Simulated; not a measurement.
Before relaxation, NH put at a hollow La-La site (LaSb, Fm-3m (No. 225)):

```yaml
crystal:
  lattice:
    - [4.56308, 0.00000, 0.00000]
    - [0.00000, 4.56308, 0.00000]
    - [0.00000, 0.00000, 26.45317]
  atoms:
    - { symbol: La, position: [0.00000, 0.00000, 0.32132] }
    - { symbol: Sb, position: [0.50000, 0.50000, 0.32132] }
    - { symbol: La, position: [0.50000, 0.50000, 0.44249] }
    - { symbol: Sb, position: [0.00000, 0.00000, 0.44097] }
    - { symbol: La, position: [0.00000, 0.00000, 0.56006] }
    - { symbol: Sb, position: [0.50000, 0.50000, 0.56506] }
    - { symbol: N, position: [0.00000, 0.50000, 0.62025] }
    - { symbol: H, position: [0.01468, 0.45870, 0.65805] }
```

Level of theory: DFT PBEsol, scalar-relativistic, plane waves, PAW. Cutoff 420 eV; k points 6×6×1 on the computed 8-atom cell (Γ-centred); Gaussian smearing, width 0.10 eV; no spin polarisation. A dipole correction removes the field between periodic images along c.

Atoms 1, 2 (counted from 1) are held. The cell is fixed. Force threshold 0.03 eV/Å.

```tsv
step	E − E_final (eV)	largest force (eV/Å)
1	1.290	3.464
2	0.577	1.225
3	0.219	0.878
4	0.088	1.019
5	0.088	0.864
6	0.021	0.157
7	0.002	0.052
8	0.000	0.036
9	0.000	0.007
```

(1) What is the final structure?

Spin-orbit coupling is left out, which matters for the bands of heavy elements. The rocksalt structure is a prototype's; whether LaSb takes it wasn't checked.

## Answers

(1) 
```
CELL_PARAMETERS angstrom
4.56308 0.00000 0.00000
0.00000 4.56308 0.00000
0.00000 0.00000 26.45317
ATOMIC_POSITIONS crystal
La 0.00000 0.00000 0.32132
Sb 0.50000 0.50000 0.32132
La 0.50050 0.49932 0.44174
Sb 0.99987 0.99937 0.44081
La 0.00706 0.99835 0.56068
Sb 0.50910 0.49832 0.57324
N 0.03397 0.49834 0.59416
H 0.02771 0.49823 0.63311
```

Wall-clock times: PBEsol cell relaxation (2 atoms), 8.9 s; PBEsol relaxation (8 atoms), 3.3 min. They ran on 4 threads of Arm Neoverse V1. Launch command: `dft run input.yaml --threads 4 --pin off --max-ram 10240MiB --backend cpu --events-out ev --progress --plain --runs-dir out`. This isn't a like-for-like benchmark. The hosts were shared, and the program was a development build.
